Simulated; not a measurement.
Structures of Sn₃Pd: which is lowest?

Plane-wave DFT with scalar-relativistic PAW potentials, cutoff 420 eV, Γ-centred meshes chosen by cell and gap, Gaussian smearing with energies taken to zero width. Every cell was relaxed (cell and atoms) in a run of its own, within the symmetry of its start. Functional: PBE.

Relaxed structures (starts from databases or built by putting these elements on another compound's sites):
A. Fm-3m, 4 atoms in the computed cell, a = 7.239 Å; sites (symmetry × multiplicity) Sn -43m × 8 + m-3m × 4, Pd m-3m × 4; start: built
B. Pm-3m, 4 atoms in the computed cell, a = 4.553 Å; sites (symmetry × multiplicity) Sn 4/mm.m × 3, Pd m-3m × 1; start: built

**Question.** Rank them by energy. Could pressure change the order?

**Answer.**
```tsv
structure	group	E − E(lowest) (meV/atom)	V (Å³/atom)	gap on mesh (eV)
B	Pm-3m	0.0	23.60	0.00
A	Fm-3m	20.9	23.71	0.00
```

B is lowest, 21 meV/atom under A. The lowest is also the densest of these, so pressure wouldn't bring one of the others in at first order. Other structures may lie lower than all of these, and vibrations aren't counted.

Time and hardware: of two timed runs behind this (PBE cell relaxation; inputs of 4 atoms), the shorter took 54 s of wall time and the longer 76 s, on one thread of Arm Neoverse V1. The hosts were shared with other jobs. The program was a development build.
